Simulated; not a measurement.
## A trial form of Al₄BSbP₂

These are results of an electronic-structure code, DFT PBE, scalar-relativistic, plane waves, PAW, not measurements. Cutoff 420 eV, Gaussian smearing, Γ-centred meshes. Cell and atoms relax first on a coarse mesh, the cell is then made exact in the group found at 0.06 to 0.08 Å, and last on a converged mesh; the steps can't lower the symmetry of their start. No spin polarisation.

The cell of Al₄BSbP₂ is invented: species swapped into a database cell of Mn2InAgTe4 (I-42m, No. 121), with P on the Mn sites, B on the In sites, Sb on the Ag sites and Al on the Te sites. The dimensions are guesses.

```
Al B Sb P
1.0
    -2.82638    2.82638    5.58764
     2.82638   -2.82638    5.58764
     2.82638    2.82638   -5.58764
Al B Sb P
4 1 1 2
Direct
  0.11700 0.11700 0.49566
  0.88300 0.37866 0.00000
  0.62134 0.62134 0.50434
  0.37866 0.88300 0.00000
  0.50000 0.50000 0.00000
  0.00000 0.00000 0.00000
  0.75000 0.25000 0.50000
  0.25000 0.75000 0.50000
```

Energies over the elements count from the elements' standard structures at the same level, with no fitted energy shifts. The references include black phosphorus.

Question: Where does the relaxation end?

Answer: The symmetry stays I-42m (No. 121). The volume per atom shrinks by 6.5 %, from 22.3 to 20.9 Å³. The shortest distance goes from 2.40 Å (Al–P) to 2.16 Å (Al–B). The ratio c/a of the conventional cell changes by a factor of 1.13. Conventional cell: a = 5.314 Å, c = 11.825 Å. Al is surrounded by 1 B at 2.16 Å, 2 P at 2.38 Å and 1 Sb at 2.71 Å; B has 4 Al at 2.16 Å; Sb has 4 Al at 2.71 Å; P has 4 Al at 2.38 Å.

Space group I-42m (No. 121). a = 5.314 Å, b = 5.314 Å, c = 11.825 Å, α = 90.00°, β = 90.00°, γ = 90.00°
| atom | site | symmetry | x | y | z |
| --- | --- | --- | --- | --- | --- |
| Al | 8i | ..m | 0.7978 | 0.7978 | 0.3701 |
| B | 2b | -42m | 0.5000 | 0.5000 | 0.0000 |
| Sb | 2a | -42m | 0.0000 | 0.0000 | 0.0000 |
| P | 4d | -4.. | 0.0000 | 0.5000 | 0.2500 |

Question: Give its energy and gap.

Answer: The energy over the elements is −0.10 eV/atom. The gap on the 8×8×8 mesh of the 8-atom cell is 0 eV (a metal).

It lies below the elements, which doesn't yet make it stable against other compounds or structures.

The last run used Gaussian smearing of 0.10 eV. These runs have no spin–orbit coupling, which can matter for Sb. The reference form of P is held partly by dispersion forces, which this level lacks. A later test with randomly moved atoms ended 5 meV/atom lower, in Fmm2 at a loose tolerance, which is no clear verdict on its stability.

Run times: of two of the runs behind this (PBE cell relaxation; inputs of 8 atoms), the shorter took 29 s of wall time and the longer 79 s, on one thread of Intel Xeon 6975P-C (Granite Rapids). Launch command: `dft run input.yaml --threads 1 --pin off --max-ram 2560MiB --backend cpu --events-out ev --progress --plain --runs-dir out`. The hosts were shared, so the times are rough. The program was a development build.
